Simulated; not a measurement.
**Property card for BN**

These are results of an electronic-structure code, DFT PBE, scalar-relativistic, plane waves, PAW, not measurements.

Plane waves to 420 eV, a k mesh through Γ of 12×12×4 on the computed 4-atom cell and Gaussian smearing (0.02 eV); no spin polarisation.

The structure is relaxed at this level of theory with its symmetry kept, and needn't be the ground state of this composition.

```
B N
1.0
     2.51219    0.00000    0.00000
    -1.25610    2.17562    0.00000
     0.00000    0.00000    8.33406
B N
2 2
Direct
  0.66667 0.33333 0.25000
  0.33333 0.66667 0.75000
  0.33333 0.66667 0.25000
  0.66667 0.33333 0.75000
```

| Quantity | Value |
| --- | --- |
| Space group | P6_3/mmc (No. 194) |
| Volume per atom | 11.39 Å³ |
| Formation energy from the elements' standard states (uncorrected) | -1.252 eV/atom |
| Kohn–Sham band gap | 4.40 eV |
| Orbital (Löwdin) character of the top 1 eV of the valence band | N 2p 88 %, B 2p 11 % |
| Orbital (Löwdin) character of the lowest 1 eV of the conduction band | B 2p 79 %, N 2p 10 %, unprojected 8 % |
| Bader charge by site (e) | B (2 in the cell) 2.22, N (2 in the cell) -2.22 |

The cell holds layers, chains or molecules and no dispersion correction was added, so their binding is poorly described.

The cell was relaxed from a distorted copy of a database structure. Kohn–Sham gaps at this level usually fall short of measured ones. Löwdin shares on free-atom orbitals overweight diffuse shells in the empty bands.

Wall time of the runs with 4 atoms in the input, where recorded: PBE cell relaxation, 4.9 s; PBE single point, 49 s. They ran on one thread of Intel Xeon at 2.7 GHz. Launch command: `dft run input.yaml --threads 1 --pin off --max-ram 2560MiB --backend cpu --events-out ev --progress --plain --runs-dir out`. The times give a sense of scale, and aren't a controlled comparison. The hosts were shared, so the times are rough. The program was a development build.
